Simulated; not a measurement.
## Band table of AlP (wurtzite type)

```
Al P
1.0
     3.88722    0.00000    0.00000
    -1.94361    3.36643    0.00000
     0.00000    0.00000    6.38113
Al P
2 2
Direct
  0.33333 0.66667 0.00056
  0.66667 0.33333 0.50056
  0.33333 0.66667 0.37544
  0.66667 0.33333 0.87544
```

The cell comes from a relaxation on PAW files under the same functional, begun from a prototype that needn't be the stable phase.

Level of theory: DFT with PBE, scalar-relativistic, in the program; a Γ-centred 10×10×6 k mesh, Fermi–Dirac smearing of 0.05 eV, no spin polarisation. LAPW: all electrons, basis error target 1 meV/atom.

Path points, in fractions of the reciprocal vectors: Γ (0.000, 0.000, 0.000), M (0.500, 0.000, 0.000), K (0.333, 0.333, 0.000), A (0.000, 0.000, 0.500), L (0.500, 0.000, 0.500), H (0.333, 0.333, 0.500). Levels in eV from the valence-band top; bands 17 to 27, counted from the lowest band of the run. The gap is 1.96 eV, the pressure 0.00 GPa.

```
# k(1/Å) point b17 b18 b19 b20 b21 b22 b23 b24 b25 b26 b27
0.000 Γ -11.47 -9.85 -5.52 -0.91 -0.91 -0.11 0.00 0.00 2.35 3.11 4.22
0.133 - -11.42 -9.81 -5.48 -1.29 -1.00 -0.36 -0.15 -0.04 2.69 3.36 4.14
0.267 - -11.28 -9.71 -5.36 -2.10 -1.23 -1.13 -0.29 -0.17 3.04 3.77 4.31
0.400 - -11.04 -9.55 -5.18 -2.94 -2.01 -1.51 -0.54 -0.35 2.82 4.01 4.62
0.533 - -10.74 -9.37 -5.03 -3.59 -2.87 -1.77 -0.91 -0.54 2.48 3.94 4.31
0.667 - -10.38 -9.24 -5.09 -3.85 -3.56 -1.97 -1.36 -0.70 2.21 3.65 4.12
0.800 - -10.06 -9.20 -5.25 -4.23 -3.57 -2.09 -1.78 -0.80 2.02 3.44 4.00
0.933 M -9.90 -9.22 -5.31 -4.45 -3.44 -2.14 -1.98 -0.84 1.96 3.37 3.96
1.010 - -9.88 -9.22 -5.29 -4.44 -3.43 -2.24 -1.99 -0.94 2.12 3.38 3.97
1.087 - -9.85 -9.21 -5.24 -4.42 -3.41 -2.49 -2.01 -1.19 2.56 3.23 4.24
1.164 - -9.79 -9.21 -5.15 -4.41 -3.41 -2.76 -2.05 -1.53 2.96 3.18 4.76
1.241 - -9.70 -9.22 -5.04 -4.40 -3.52 -2.90 -2.12 -1.86 2.69 3.93 5.34
1.318 - -9.61 -9.25 -4.89 -4.42 -3.73 -2.86 -2.22 -2.14 2.47 4.73 5.62
1.395 - -9.50 -9.30 -4.73 -4.48 -3.92 -2.72 -2.36 -2.32 2.33 5.54 5.83
1.472 K -9.39 -9.39 -4.59 -4.59 -4.00 -2.54 -2.54 -2.38 2.29 6.01 6.01
1.626 - -9.68 -9.21 -4.84 -4.38 -3.71 -2.98 -2.19 -2.10 2.46 5.35 5.73
1.780 - -10.08 -9.16 -4.94 -4.00 -3.38 -3.12 -1.76 -1.59 2.92 4.69 5.11
1.934 - -10.51 -9.27 -4.95 -3.51 -3.37 -2.44 -1.24 -1.09 3.51 4.18 4.63
2.088 - -10.91 -9.46 -5.09 -3.10 -2.53 -1.76 -0.72 -0.66 3.72 3.91 4.41
2.242 - -11.21 -9.66 -5.31 -2.29 -1.62 -1.15 -0.35 -0.31 3.39 3.86 3.99
2.396 - -11.40 -9.80 -5.47 -1.39 -1.05 -0.44 -0.16 -0.07 2.78 3.43 4.09
2.550 Γ -11.47 -9.85 -5.52 -0.91 -0.91 -0.11 0.00 0.00 2.35 3.11 4.22
2.620 - -11.46 -9.88 -5.46 -0.90 -0.90 -0.25 -0.01 -0.01 2.37 3.23 4.23
2.690 - -11.41 -9.98 -5.28 -0.87 -0.87 -0.60 -0.05 -0.05 2.42 3.52 4.26
2.761 - -11.35 -10.12 -5.01 -1.07 -0.83 -0.83 -0.12 -0.12 2.51 3.77 4.30
2.831 - -11.25 -10.29 -4.65 -1.60 -0.76 -0.76 -0.20 -0.20 2.63 3.76 4.37
2.901 - -11.13 -10.47 -4.23 -2.15 -0.69 -0.69 -0.30 -0.30 2.78 3.59 4.47
2.972 - -10.99 -10.66 -3.75 -2.71 -0.60 -0.60 -0.40 -0.40 2.96 3.38 4.59
3.042 A -10.83 -10.83 -3.24 -3.24 -0.50 -0.50 -0.50 -0.50 3.16 3.16 4.74
3.175 - -10.78 -10.78 -3.25 -3.25 -0.80 -0.80 -0.58 -0.58 3.44 3.44 4.60
3.309 - -10.65 -10.65 -3.31 -3.31 -1.39 -1.39 -0.77 -0.77 3.61 3.61 4.73
3.442 - -10.44 -10.44 -3.59 -3.59 -1.82 -1.82 -1.01 -1.01 3.24 3.24 4.95
3.575 - -10.17 -10.17 -4.14 -4.14 -1.91 -1.91 -1.25 -1.25 2.84 2.84 4.46
3.708 - -9.88 -9.88 -4.75 -4.75 -1.81 -1.81 -1.44 -1.44 2.54 2.54 3.88
3.842 - -9.64 -9.64 -5.21 -5.21 -1.68 -1.68 -1.56 -1.56 2.36 2.36 3.45
3.975 L -9.55 -9.55 -5.39 -5.39 -1.62 -1.62 -1.60 -1.60 2.31 2.31 3.29
4.052 - -9.54 -9.54 -5.38 -5.38 -1.83 -1.83 -1.48 -1.48 2.40 2.40 3.35
4.129 - -9.52 -9.52 -5.35 -5.35 -2.14 -2.14 -1.41 -1.41 2.60 2.60 3.58
4.206 - -9.48 -9.48 -5.31 -5.31 -2.49 -2.49 -1.35 -1.35 2.79 2.79 4.01
4.283 - -9.44 -9.44 -5.26 -5.26 -2.83 -2.83 -1.30 -1.30 2.92 2.92 4.54
4.360 - -9.39 -9.39 -5.21 -5.21 -3.12 -3.12 -1.26 -1.26 3.01 3.01 4.82
4.437 - -9.35 -9.35 -5.19 -5.19 -3.30 -3.30 -1.22 -1.22 3.07 3.07 4.77
4.514 H -9.34 -9.34 -5.19 -5.19 -3.36 -3.36 -1.21 -1.21 3.08 3.08 4.73
4.668 - -9.42 -9.42 -5.14 -5.14 -3.16 -3.16 -1.27 -1.27 3.09 3.09 4.87
4.822 - -9.65 -9.65 -4.88 -4.88 -2.68 -2.68 -1.45 -1.45 3.24 3.24 5.02
4.976 - -9.98 -9.98 -4.37 -4.37 -2.12 -2.12 -1.64 -1.64 3.51 3.51 4.97
5.130 - -10.32 -10.32 -3.77 -3.77 -1.84 -1.84 -1.40 -1.40 3.75 3.75 4.71
5.284 - -10.59 -10.59 -3.36 -3.36 -1.52 -1.52 -0.92 -0.92 3.90 3.90 4.37
5.438 - -10.77 -10.77 -3.25 -3.25 -0.88 -0.88 -0.61 -0.61 3.52 3.52 4.53
5.591 A -10.83 -10.83 -3.24 -3.24 -0.50 -0.50 -0.50 -0.50 3.16 3.16 4.74
```

Time and hardware: the run behind this (4 atoms in its input) took 26 s of wall time on one thread of Intel Xeon 6975P-C (Granite Rapids), with a peak memory of 0.4 GiB. Launch command: `dft run input.yaml --threads 1 --pin off --max-ram 3072MiB --backend cpu --events-out ev --progress --plain --runs-dir out`. The host was shared, so the time is rough. The program was a development build.
